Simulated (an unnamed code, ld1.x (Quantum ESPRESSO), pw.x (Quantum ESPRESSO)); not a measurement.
## What a changed setting does to a pw.x run (fcc Mg)

Potential: norm-conserving Troullier–Martins (Kleinman–Bylander form), ld1.x (Quantum ESPRESSO) 7.5, PBEsol; core [Ne], reference 3s2 3p0; waves: 3s (bound): rc 2.30 bohr; 3d channel at 0.45 Ry: rc 2.05 bohr; 3p (bound, empty): rc 2.60 bohr; local part: the p channel; core correction: Bessel-smoothed model core, default radius (core density twice the valence density).

The reference run (k-mesh 13³, cutoffs 50/200 Ry, Fermi–Dirac 0.01 Ry, mixing_beta 0.4, conv_thr 1e-9, no spin) gives -0.11 GPa at 22.729 Å³/atom, where all-electron LAPW gives -0.03 GPa. This run, with its own iteration cap, changes input_dft to pbee, a wrong or extreme entry chosen on purpose.

```
&control
  calculation='scf', prefix='x', pseudo_dir='./', outdir='./tmp', tstress=.true., disk_io='none'
/
&system
  ibrav=0, nat=1, ntyp=1, ecutwfc=50, ecutrho=200, nbnd=8,
  occupations='smearing', smearing='fd', degauss=0.01, input_dft='pbee'
/
&electrons
  conv_thr=1e-09, mixing_beta=0.4, electron_maxstep=70
/
ATOMIC_SPECIES
Mg 1.0 Mg.UPF
CELL_PARAMETERS angstrom
  0.00000000 2.24827852 2.24827852
  2.24827852 0.00000000 2.24827852
  2.24827852 2.24827852 0.00000000
ATOMIC_POSITIONS crystal
Mg 0.0000 0.0000 0.0000
K_POINTS automatic
13 13 13 0 0 0
```

```bash
pw.x < Mg.scf.in > Mg.scf.out
```

How does the run end?

It converges in 6 iterations; the free energy moves by +58.85 eV/atom and the pressure by +33.07 GPa. The name is a misspelling that pw.x reads only in part, so most of exchange and correlation is missing and the result is not meaningful.

```
Exchange-correlation= PBEE
     Message from routine setup:
     using ibrav=0 with symmetry is DISCOURAGED, use correct ibrav instead
     lattice parameter (alat)  =       6.0085  a.u.
     unit-cell volume          =     153.3829 (a.u.)^3
     number of electrons       =         2.00
     number of Kohn-Sham states=            8
     kinetic-energy cutoff     =      50.0000  Ry
     charge density cutoff     =     200.0000  Ry
     scf convergence threshold =      1.0E-09
     Exchange-correlation= PBEE
     number of k points=    84  Fermi-Dirac smearing, width (Ry)=  0.0100
     iteration #  1     ecut=    50.00 Ry     beta= 0.40
     total energy              =      -0.96716359 Ry
     estimated scf accuracy    <       0.00867088 Ry
     iteration #  2     ecut=    50.00 Ry     beta= 0.40
     total energy              =      -0.96485979 Ry
     estimated scf accuracy    <       0.00260568 Ry
     iteration #  3     ecut=    50.00 Ry     beta= 0.40
     total energy              =      -0.96511594 Ry
     estimated scf accuracy    <       0.00001294 Ry
     iteration #  4     ecut=    50.00 Ry     beta= 0.40
     total energy              =      -0.96512213 Ry
     estimated scf accuracy    <       0.00000021 Ry
     iteration #  5     ecut=    50.00 Ry     beta= 0.40
     total energy              =      -0.96512210 Ry
     estimated scf accuracy    <       0.00000007 Ry
     iteration #  6     ecut=    50.00 Ry     beta= 0.40
     the Fermi energy is    11.8744 ev
!    total energy              =      -0.96512211 Ry
     estimated scf accuracy    <          7.5E-11 Ry
     smearing contrib. (-TS)   =      -0.00199412 Ry
     The total energy is F=E-TS. E is the sum of the following terms:
     one-electron contribution =       1.30558355 Ry
     hartree contribution      =       0.00695135 Ry
     xc contribution           =      -0.11738533 Ry
     ewald contribution        =      -2.15827756 Ry
     convergence has been achieved in   6 iterations
          total   stress  (Ry/bohr**3)                   (kbar)     P=      329.54
     Message from routine punch:
     Nothing written, as per user request (disk_io='none')
```

The run took about 5.7 s on one core of a shared host (Neoverse-V2, 96 threads, 742 GiB, load 24).
